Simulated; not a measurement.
# BaF2 (MoSi2 type): a single-point run

Wanted: a converged single-point run for BaF2 (MoSi2 type), and a check of what comes out. The structure is shown as the input types it.

Computed with an electronic-structure code (DFT PBE, scalar-relativistic, plane waves, PAW, unless a step's input says otherwise).

1 further run of the same task is left out (it didn't finish). Runs told in other sessions of the task aren't counted.

**1. Starting point**

The structure is tetragonal, space group I4/mmm (No. 139). The conventional cell has a = 3.659 Å, b = 3.659 Å, c = 7.770 Å, α = 90.00°, β = 90.00°, γ = 90.00°. Ba (site symmetry 4/mmm) is surrounded by 10 F at 2.65 to 2.87 Å. Around F (site symmetry 4mm) lie 5 F at 2.48 to 2.95 Å and 5 Ba at 2.65 to 2.87 Å.

Coordinates:

```cif
data_structure
_symmetry_space_group_name_H-M 'P 1'
_symmetry_Int_Tables_number 1
_cell_length_a 4.6679
_cell_length_b 4.6679
_cell_length_c 4.6679
_cell_angle_alpha 133.850
_cell_angle_beta 133.850
_cell_angle_gamma 67.322
_cell_volume 52.02
loop_
_atom_site_label
_atom_site_type_symbol
_atom_site_fract_x
_atom_site_fract_y
_atom_site_fract_z
_atom_site_occupancy
Ba1 Ba 0.00000 0.00000 0.00000 1
F1 F 0.34073 0.34073 0.00000 1
F2 F 0.65927 0.65927 0.00000 1
```

**2. The calculation**

Input file input.yaml:

```yaml
crystal:
  lattice:
    - [-1.8295023372, 1.8295023372, 3.885210921]
    - [1.8295023372, -1.8295023372, 3.885210921]
    - [1.8295023372, 1.8295023372, -3.885210921]
  atoms:
    - { symbol: Ba, position: [0.0, 0.0, 0.0] }
    - { symbol: F, position: [0.3407267193, 0.3407267193, 0.0] }
    - { symbol: F, position: [0.6592732807, 0.6592732807, 0.0] }
basis:
  ecutwfc: 420
  ecutrho_ratio: 4
kpoints:
  mp_grid: { grid: [1, 1, 1] }
hamiltonian:
  xc: pbe
scf:
  occupations: { method: gaussian, width: 0.05 }
  max_iter: 80
output:
  forces: true
  stress: true
```

Started as:

```bash
dft run input.yaml --threads 2 --pin off --max-ram 2662MiB --backend cpu --events-out ev --progress --plain --runs-dir out
```

Q: Will this input give a usable result? If not, why, and what should change?

The program finished normally. That alone doesn't make the input a sound one.

In the input, kpoints.mp_grid.grid is [1, 1, 1]. The zone is sampled at a single point, which suits only large cells or molecules.

Run again and compare: set kpoints.mp_grid.grid to [14, 14, 14].

Cost: of two timed runs behind this (inputs of 3 atoms), the shorter took 0.31 s of wall time and the longer 29 s, on 2 threads of Arm Neoverse V2. Of these: PBE single point, 29 s. The hosts were shared, so the times are rough. The program was a development build.
